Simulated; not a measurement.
Which functional gives which lattice for LaSi?

Starting cell:

```cif
data_structure
_symmetry_space_group_name_H-M 'Pnma'
_symmetry_Int_Tables_number 62
_cell_length_a 8.3807
_cell_length_b 3.9891
_cell_length_c 6.0208
_cell_angle_alpha 90.000
_cell_angle_beta 90.000
_cell_angle_gamma 90.000
_cell_volume 201.29
loop_
_atom_site_label
_atom_site_type_symbol
_atom_site_symmetry_multiplicity
_atom_site_Wyckoff_symbol
_atom_site_fract_x
_atom_site_fract_y
_atom_site_fract_z
_atom_site_occupancy
La1 La 4 c 0.82092 0.25000 0.11255 1
Si1 Si 4 c 0.96663 0.25000 0.61584 1
```

Plane waves and PAW, scalar-relativistic (no spin–orbit coupling), 4×6×4 k-mesh. No spin polarisation. In the setting of the table the starting cell (space group Pnma) has 8.381 × 3.989 × 6.021 Å. Each functional was followed to zero pressure with shape and atoms relaxed, then fitted over four more volumes within ±4 % of it.

Question: Order the functionals by equilibrium volume, smallest first.
A. revPBE
B. BLYP
C. RPBE + D4

Answer: C (24.90 Å³/atom), A (26.09 Å³/atom), B (27.09 Å³/atom).

Question: What are the cells and stiffnesses?

Answer: 
| functional | V0 (Å³/atom) | cell | B0 (GPa) | B′ from the pressures | gap on the mesh | cutoff (eV) |
| --- | --- | --- | --- | --- | --- | --- |
| RPBE + D4 | 24.90 | 8.376 × 3.965 × 6.000 Å | 71 | 3.6 | zero (metallic on this mesh) | 420 |
| revPBE | 26.09 | 8.474 × 4.045 × 6.090 Å | 66 | 4.1 | zero (metallic on this mesh) | 420 |
| BLYP | 27.09 | 8.597 × 4.094 × 6.158 Å | 60 | 4.2 | zero (metallic on this mesh) | 420 |

The volumes span 8.8 %, from RPBE + D4 to BLYP, and the stiffness falls as the cell grows. Pairwise dispersion terms leave out the screening by a metal's electrons, and so tend to pull metals in too far.

Caveats: the cell was built on a prototype listed for this compound, which may not be its ambient form.

Points behind the fit for RPBE + D4:

```
V (Å³/atom)  E − Emin (meV/atom)  P (GPa)
     23.909                 9.34     3.08
     24.407                 2.26     1.47
     24.906                 0.00    -0.01
     25.404                 2.15    -1.36
     25.902                 8.31    -2.58
```

Timing: 18 of the runs behind this (inputs of 8 atoms) needed 5.9 to 13 s of wall time each (median 12 s), on 8 threads of Arm Neoverse V2. Of these: revPBE fixed-volume relaxation (6 runs), 5.9 to 13 s each; BLYP fixed-volume relaxation (6 runs), 6.6 to 13 s each. Launch command: `dft run input.yaml --threads 8 --pin off --max-ram 12288MiB --backend cpu --events-out ev --progress --plain --runs-dir out`. This isn't a like-for-like benchmark. The hosts were shared, so the times are rough. The program was a development build.
